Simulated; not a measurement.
Method: DFT PBE, scalar-relativistic, plane waves, PAW. Settings: cutoff 420 eV, Γ-centred meshes spaced at most about 0.3 Å⁻¹, and about 0.25 Å⁻¹ or finer for metals (2π included), Gaussian smearing. No spin polarisation.

These are static total energies at zero pressure.

Compare these two cells of Ta₂Si₃, each relaxed at this level.

A.

```
Ta Si
1.0
     3.37596    0.00000    0.00000
     0.00000    4.96789    0.00000
    -1.27569    0.00000    9.58386
Ta Si
4 6
Direct
  0.89248 0.75000 0.37453
  0.23208 0.25000 0.95956
  0.10752 0.25000 0.62547
  0.76792 0.75000 0.04044
  0.55234 0.25000 0.41826
  0.66933 0.99489 0.79816
  0.44766 0.75000 0.58174
  0.33067 0.49489 0.20184
  0.66933 0.50511 0.79816
  0.33067 0.00511 0.20184
```

B.

```
Ta Si
1.0
     4.54921   -1.80972    0.00000
     4.54921    1.80972    0.00000
    -1.63961    0.00000    4.90255
Ta Si
2 3
Direct
  0.37812 0.37812 0.20640
  0.62188 0.62188 0.79360
  0.00000 0.00000 0.00000
  0.31123 0.31123 0.66386
  0.68877 0.68877 0.33614
```

Question: Which is lower in energy, and by how much?

Answer: They are level within the accuracy (4 meV/atom apart, with B the lower in these runs). A has space group P2_1/m (No. 11), 16.1 Å³/atom and no gap on its mesh; B has space group C2/m (No. 12), 16.1 Å³/atom and no gap. Counting Si atoms around Ta (those within 1.25 times the shortest such distance or 1.15 times the sum of covalent radii; a slash parts the counts of unlike sites), A has Ta 6/8 and B has Ta 7. A and B both hold Si–Si chains. Origin: A and B, each invented, then shaken at random and relaxed again.

For metals, differences of a few meV/atom aren't resolved. Spin–orbit coupling, which can matter for Ta, is left out. Cells relaxed within their symmetry can be saddle points.
